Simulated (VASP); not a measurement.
# CaO: two structures compared in the RPA: rocksalt and caesium chloride

CaO, Fm-3m (no. 225), 2 atoms in the cell. PBE, RPA total energies; PAW potentials Ca_sv_GW, O_GW (PBE set).

## Input

INCAR.step1:
```
SYSTEM = CaO
ISMEAR = 0
SIGMA = 0.05
EDIFF = 1E-7
PREC = Accurate
LASPH = .True.
LREAL = .False.
LCHARG = .False.
ENCUT = 675
GGA = PE
IBRION = 2
NSW = 40
ISIF = 3
EDIFFG = -0.003
LWAVE = .False.
```

INCAR.step3:
```
SYSTEM = CaO
ISMEAR = 0
SIGMA = 0.05
EDIFF = 1E-8
PREC = Accurate
LASPH = .True.
LREAL = .False.
LCHARG = .False.
ENCUT = 500
GGA = PE
LWAVE = .True.
ALGO = Normal
KPAR = 4
```

INCAR.step4:
```
SYSTEM = CaO
ISMEAR = 0
SIGMA = 0.05
EDIFF = 1E-8
PREC = Accurate
LASPH = .True.
LREAL = .False.
LCHARG = .False.
ENCUT = 500
GGA = PE
ALGO = Eigenval
NELM = 1
LWAVE = .False.
PRECFOCK = Fast
LHFCALC = .True.
AEXX = 1.0
ALDAC = 0.0
AGGAC = 0.0
HFRCUT = -1
KPAR = 4
```

INCAR.step5:
```
SYSTEM = CaO
ISMEAR = 0
SIGMA = 0.05
EDIFF = 1E-8
PREC = Accurate
LASPH = .True.
LREAL = .False.
LCHARG = .False.
ENCUT = 500
GGA = PE
ALGO = ACFDT
NOMEGA = 12
LWAVE = .False.
PRECFOCK = Fast
ESF_SPLINES = .True.
```

KPOINTS.step1:
```
k-points
0
Gamma
  12 12 12
```

KPOINTS.step2:
```
k-points
0
Gamma
  11 11 11
```

KPOINTS.step3:
```
k-points
0
Gamma
  8 8 8
```

KPOINTS.step5:
```
k-points
0
Gamma
  5 5 5
```

KPOINTS.step6:
```
k-points
0
Gamma
  7 7 7
```

KPOINTS.step8:
```
k-points
0
Gamma
  4 4 4
```

POSCAR.step1:
```
CaO
1.0
    0.0000000000      2.4035556960      2.4035556960
    2.4035556960      0.0000000000      2.4035556960
    2.4035556960      2.4035556960      0.0000000000
Ca O
1 1
Direct
    0.0000000000      0.0000000000      0.0000000000
    0.5000000000      0.5000000000      0.5000000000
```

POSCAR.step2:
```
CaO
1.0
    2.9913563604      0.0000000000      0.0000000000
    0.0000000000      2.9913563604      0.0000000000
    0.0000000000      0.0000000000      2.9913563604
Ca O
1 1
Direct
    0.0000000000      0.0000000000      0.0000000000
    0.5000000000      0.5000000000      0.5000000000
```

Commands (each step's output is kept before the next begins):
```
cat potpaw_PBE.64/Ca_sv_GW/POTCAR potpaw_PBE.64/O_GW/POTCAR > POTCAR
cp INCAR.step1 INCAR
cp KPOINTS.step1 KPOINTS
cp POSCAR.step1 POSCAR
mpirun -np 4 vasp_std > vasp.out
cp CONTCAR CONTCAR.first
rm WAVECAR CHG
cp KPOINTS.step2 KPOINTS
cp POSCAR.step2 POSCAR
mpirun -np 4 vasp_std > vasp.out
cp CONTCAR CONTCAR.second
rm WAVECAR CHG
cp CONTCAR.first POSCAR
cp INCAR.step3 INCAR
cp KPOINTS.step3 KPOINTS
mpirun -np 4 vasp_std > vasp.out
cp CONTCAR.first POSCAR
cp INCAR.step4 INCAR
mpirun -np 4 vasp_std > vasp.out
rm WAVECAR CHG
cp CONTCAR.first POSCAR
cp INCAR.step5 INCAR
cp KPOINTS.step5 KPOINTS
mpirun -np 4 vasp_std > vasp.out
rm WAVECAR CHG
cp CONTCAR.second POSCAR
cp INCAR.step3 INCAR
cp KPOINTS.step6 KPOINTS
mpirun -np 4 vasp_std > vasp.out
cp CONTCAR.second POSCAR
cp INCAR.step4 INCAR
mpirun -np 4 vasp_std > vasp.out
rm WAVECAR CHG
cp CONTCAR.second POSCAR
cp INCAR.step5 INCAR
cp KPOINTS.step8 KPOINTS
mpirun -np 4 vasp_std > vasp.out
```

## Result

- RPA energy difference (meV/atom): 509.0

Energy of caesium chloride less rocksalt, each relaxed in PBE:

| Method | meV/atom |
|---|---|
| PBE | 492.3 |
| Exact exchange, no correlation | 634.3 |
| RPA | 509 |

VASP 6.6.1 took 1293 s on 4 cores (Intel Xeon Platinum 8488C (Sapphire Rapids)), a shared host.
